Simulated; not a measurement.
All numbers below come from DFT PBE, scalar-relativistic, plane waves, PAW. Several structures of Zn₂PtO₃ were relaxed, and the powder pattern of one of them was computed from 10° to 70° in 2θ (λ = 1.5406 Å; lines under 1 % are left out).

Cu Kα1 powder pattern (kinematic, no thermal factors).
| 2θ (°) | relative intensity |
| --- | --- |
| 10.04 | 55 |
| 20.16 | 76 |
| 30.30 | 41 |
| 30.45 | 76 |
| 31.99 | 86 |
| 36.66 | 70 |
| 43.49 | 38 |
| 44.64 | 100 |
| 48.27 | 34 |
| 51.81 | 20 |
| 51.91 | 15 |
| 53.92 | 4 |
| 61.20 | 50 |
| 61.29 | 15 |
| 63.02 | 23 |
| 63.36 | 4 |
| 64.00 | 3 |
| 66.89 | 12 |
| 69.89 | 3 |

Question: Which structure gives it?
A.

```
Zn Pt O
1.0
     5.10003   -2.01603    0.00000
     5.10003    2.01603    0.00000
    -0.11808    0.00000    3.55675
Zn Pt O
2 1 3
Direct
  0.13205 0.13205 0.02081
  0.78294 0.78294 0.42407
  0.43024 0.43024 0.84335
  0.61899 0.61899 0.06260
  0.24582 0.24582 0.56820
  0.91477 0.91477 0.95597
```

B.

```
Zn Pt O
1.0
     2.94779    0.00000    0.00000
     0.00000    2.94779    0.00000
     0.00000    0.00000    8.80064
Zn Pt O
2 1 3
Direct
  0.00000 0.50000 0.62702
  0.50000 0.00000 0.37298
  0.00000 0.00000 0.00000
  0.00000 0.50000 0.37291
  0.50000 0.00000 0.62709
  0.50000 0.50000 0.00000
```

C.

```
Zn Pt O
1.0
     3.33651    0.00000    0.00000
    -1.66825    2.88950    0.00000
     0.00000    0.00000    9.87789
Zn Pt O
2 1 3
Direct
  0.00000 0.00000 0.76165
  0.66667 0.33333 0.00088
  0.33333 0.66667 0.46680
  0.00000 0.00000 0.00394
  0.66667 0.33333 0.76024
  0.00000 0.00000 0.40510
```

Answer: B. Its strongest line, at 2θ = 44.64°, has d = λ/(2 sin θ) = 2.028 Å and is the (1 1 1) reflection of the conventional P-4m2 cell with a = 2.948 Å, c = 8.801 Å. The others have their strongest lines at 34.5° (A); 32.3° (C).

The cells needn't be stable.
